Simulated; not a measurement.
## V, hcp: geometry optimisation

All numbers below come from DFT, r2SCAN, plane waves (500 eV) with PAW, scalar-relativistic. (PAW data from PBE, frozen cores regenerated.)

k-point mesh 13×13×7, Fermi-Dirac smearing 0.05 eV, starting moments 1.00 ×2 μB. Cell and atoms relax.

Starting structure:

```yaml
crystal:
  lattice:
    - [2.69407, 0.00000, 0.00000]
    - [-1.34704, 2.33314, 0.00000]
    - [0.00000, 0.00000, 4.39942]
  atoms:
    - { symbol: V, position: [0.33333, 0.66667, 0.25000] }
    - { symbol: V, position: [0.66667, 0.33333, 0.75000] }
```

Task: The pressure at the start is -2.1 GPa. By how much does the volume change?

Result: From 13.83 to 13.63 Å³ per atom, -1.4 %. The final cell has a = 2.599 Å, c = 4.662 Å (c/a = 1.794).

Task: How much energy does the relaxation gain?

Result: 42.0 meV per atom.

Path of the relaxation (the plane waves are chosen anew near the end, which can shift the energy a little):

```tsv
step	E − E(final) (meV/atom)	V (Å³/atom)	P (GPa)	max force (eV/Å)
0	41.96	13.827	-2.10	0.000
1	13.89	13.618	0.49	0.000
2	2.38	13.805	-2.22	0.000
3	0.16	13.587	0.62	0.000
4	0.09	13.640	-0.09	0.000
5	0.09	13.633	0.00	0.000
6	0.00	13.633	0.00	0.000
```

Task: Which magnetic state does it end in?

Result: non-magnetic.

A run of the r2SCAN relaxation behind this (2 atoms in its input) took 25 s (wall time) on 2 threads of Intel Xeon 6975P-C (Granite Rapids), with a peak memory of 0.49 GiB. Launch command: `dft run input.yaml --threads 2 --pin off --max-ram 6144MiB --backend cpu --events-out ev --progress --plain --runs-dir out`. The host was shared, and the program was a development build.
